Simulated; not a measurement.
KH, CsCl type, relaxed with r2SCAN in a plane-wave code. Space group Pm-3m (No. 221), cubic; conventional cell a = 3.364 Å, 19.04 Å³ an atom. K has 8 H at 2.91 Å; H has 8 K at 2.91 Å.

The axes x, y and z are those of this cell:
```
CELL_PARAMETERS angstrom
3.36441 0.00000 0.00000
0.00000 3.36441 0.00000
0.00000 0.00000 3.36441
ATOMIC_POSITIONS crystal
K 0.00000 0.00000 0.00000
H 0.50000 0.50000 0.50000
```

Unstrained: With PBE the valence top lies at R and the conduction bottom at X, 2.251 eV higher; the smallest vertical gap, at R, is 3.646 eV. With r2SCAN the valence top lies at R and the conduction bottom at X, 2.809 eV higher; the smallest vertical gap, at R, is 4.152 eV. The HSE06 gap is indirect, 3.195 eV (R to X), below the direct gap of 4.713 eV at R. Meshes: PBE 8×8×8, r2SCAN 8×8×8, HSE06 6×6×6. Strains are changes of length per length. After each strain the atoms were relaxed again with r2SCAN within the symmetry that the strain leaves, so tilts or polar shifts that break it weren't tested; points keep the names that they have in the unstrained zone. All values are calculated for a non-magnetic cell, which may be hypothetical.

Question: Apply uniaxial -1.52 % along [111], other directions held. How far does the gap move, against the unstrained cell?

Answer: PBE: the gap goes from 2.251 to 2.269 eV (+0.018 eV). r2SCAN: the gap goes from 2.809 to 2.830 eV (+0.021 eV). HSE06: the gap goes from 3.195 to 3.219 eV (+0.024 eV). The r2SCAN energy rises by 0.4 meV an atom.

Question: Estimate what biaxial +1.5 % in x and y, z held does to the gap.

Answer: PBE: the gap goes from 2.251 to 2.190 eV (-0.061 eV). r2SCAN: the gap goes from 2.809 to 2.742 eV (-0.067 eV). HSE06: the gap goes from 3.195 to 3.124 eV (-0.071 eV). The r2SCAN energy rises by 1.4 meV an atom.

Question: Apply uniaxial +2.97 % along z, other directions held. How far does the gap move, against the unstrained cell?

Answer: PBE: the gap goes from 2.251 to 2.112 eV (-0.139 eV). r2SCAN: the gap goes from 2.809 to 2.665 eV (-0.144 eV). HSE06: the gap goes from 3.195 to 3.045 eV (-0.150 eV). The r2SCAN energy rises by 2.9 meV an atom.

The meshes of the hybrids are coarse, so their gaps aren't converged to the digits shown.

Run times: 15 timed runs behind this (inputs of 2 atoms) needed 1.6 s to 1.9 min of wall time each (median 6.3 s), on 2 to 4 threads of Intel Xeon at 2.5 GHz (Skylake/Cascade Lake), where recorded. For example: PBE band structure, 1.6 s on 2 threads; PBE single point (3 runs), 2.5 to 4.1 s each on 4 threads; r2SCAN single point (4 runs), 3.4 to 9.9 s each on 2 to 4 threads; r2SCAN relaxation, 6.3 s on 2 threads; PBE relaxation, 6.6 s on 2 threads; HSE06 single point (4 runs), 50 s to 1.9 min each on 2 to 4 threads. Each time covers all that its run computed. Some hosts were shared with other jobs. The program was a development build.
